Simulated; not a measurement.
K4BeCuP2: reading a single point

```xyz
8
Lattice="5.5938 0.0006 -0.0101 -2.7963 4.8522 -0.0032 -0.0156 -3.2492 8.4299" Properties=species:S:1:pos:R:3 pbc="T T T"
P    -0.0387   -0.0531    1.9818
P     2.7317    1.5295    6.3003
K    -0.0365    3.1903    1.1416
K     2.6233   -1.7612    7.2433
K    -0.1361   -0.0632    5.3067
K     2.7659    1.6436    3.1991
Be    0.0187   -3.2227    8.4202
Cu   -0.6788    2.8050    4.6014
```

Level: r2SCAN, no spin polarisation; 500 eV; 4×4×2 (shifted by 0.5, 0.5, 0 steps) mesh; fermi-dirac occupations (width 0.1 eV); the program, fixed geometry.

(1) What happens at the Fermi level?

(2) Which element gives electrons and which takes them?

(3) Is it stable against the elements?

(4) Where is the largest force?

Origin: a cell with a point defect, so it need not be a known compound. Caveats: many states at the Fermi level without spin polarisation, so a magnetic state may lie lower; the k mesh is coarse if the cell is a metal.

Answers

(1) It is a metal, with about 3.9 states/eV a cell as the mean within 0.25 eV of the Fermi level, mostly Cu s (41 %) and P p (40 %).

(2) Bader charges in e: K +0.74, Be +1.44, Cu -0.37, P -2.10 to -1.93. In the mean Be gives up most and P takes most.

(3) -0.08 eV an atom against the elements' usual phases (free molecules for gases, crystals otherwise, with no correction for O₂ or N₂), so it is bound against them; other compounds may still compete. Relaxing would lower it.

(4) The largest is on P2: 1.07 eV/Å, components (0.29, 0.31, 0.98). It makes 20° with the line to a nearest neighbour, Be7 at 2.11 Å, pointing towards it.

Timing: the run behind this (8 atoms in its input) needed 59 s (wall time) on 2 threads (processor not recorded). The program was a development build.
